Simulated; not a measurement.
Level of theory: DFT PBE, scalar-relativistic, plane waves, PAW. All cells share a 420 eV cutoff and Γ-centred k meshes spaced at most about 0.3 Å⁻¹ (about 0.25 or finer for metals, 2π included). No spin polarisation.

These are static total energies at zero pressure.

Two forms of HfAl₂N₃ were relaxed alike.

A.

```cif
data_structure
_symmetry_space_group_name_H-M 'I4/mmm'
_symmetry_Int_Tables_number 139
_cell_length_a 3.0495
_cell_length_b 3.0495
_cell_length_c 12.8279
_cell_angle_alpha 90.000
_cell_angle_beta 90.000
_cell_angle_gamma 90.000
_cell_volume 119.29
loop_
_atom_site_label
_atom_site_type_symbol
_atom_site_symmetry_multiplicity
_atom_site_Wyckoff_symbol
_atom_site_fract_x
_atom_site_fract_y
_atom_site_fract_z
_atom_site_occupancy
Hf1 Hf 2 a 0.00000 0.00000 0.00000 1
Al1 Al 4 e 0.50000 0.50000 0.17188 1
N1 N 4 e 0.00000 0.00000 0.17539 1
N2 N 2 b 0.50000 0.50000 0.00000 1
```

B.

```cif
data_structure
_symmetry_space_group_name_H-M 'P6_3/mmc'
_symmetry_Int_Tables_number 194
_cell_length_a 2.9654
_cell_length_b 2.9654
_cell_length_c 15.7785
_cell_angle_alpha 90.000
_cell_angle_beta 90.000
_cell_angle_gamma 120.000
_cell_volume 120.16
loop_
_atom_site_label
_atom_site_type_symbol
_atom_site_symmetry_multiplicity
_atom_site_Wyckoff_symbol
_atom_site_fract_x
_atom_site_fract_y
_atom_site_fract_z
_atom_site_occupancy
Hf1 Hf 2 d 0.66667 0.33333 0.25000 1
Al1 Al 4 f 0.66667 0.33333 0.58034 1
N1 N 2 a 0.00000 0.00000 0.00000 1
N2 N 4 e 0.00000 0.00000 0.34153 1
```

Problem. Which would you expect to be lower, and how large is the difference?

Solution. A is lower, by 229 meV/atom. A has Hf and Al ordered on rock salt sites, space group I4/mmm (No. 139), 9.9 Å³/atom and no gap on its mesh; B has space group P6_3/mmc (No. 194), 10.0 Å³/atom and no gap. Counting N atoms around Al and Hf (those within 1.25 times the shortest such distance or 1.15 times the sum of covalent radii; a plus sign parts nearer from farther groups), A has Hf 6, Al 1+5 and B has Hf 6, Al 6. In A, around Hf lie 6 N at 2.16–2.25 Å, 4 Hf at 3.05 Å and 8 Al at 3.08 Å; Al is surrounded by 1 N at 1.96 Å, 5 N at 2.16–2.20 Å, 8 Al at 2.94–3.05 Å and 4 Hf at 3.08 Å; N on a site of symmetry 4mm is surrounded by 1 Al at 1.96 Å, 4 Al at 2.16 Å and 1 Hf at 2.25 Å; 1 more site not described. In B, Hf has 6 N at 2.24 Å, 6 Hf at 2.97 Å and 6 Al at 3.18 Å; around Al lie 6 N at 2.11–2.13 Å, 9 Al at 2.97–3.06 Å and 3 Hf at 3.18 Å; around N on a site of symmetry -3m lie 6 Al at 2.13 Å and 2 N at 2.50 Å; 1 more site not described. Both come from invented guesses. The lowest form computed isn't among them: it has Hf and Al ordered on rock salt sites, space group P-3m1 (No. 164), 9.6 Å³/atom and lies 111 meV/atom below the best shown.

These runs have no spin–orbit coupling, which can matter for Hf. A magnetic state wasn't ruled out in cells without spin, among them I4/mmm. Cells relaxed within their symmetry can be saddle points. Some candidate types were left out of the draw beforehand, so a known form may be missing.
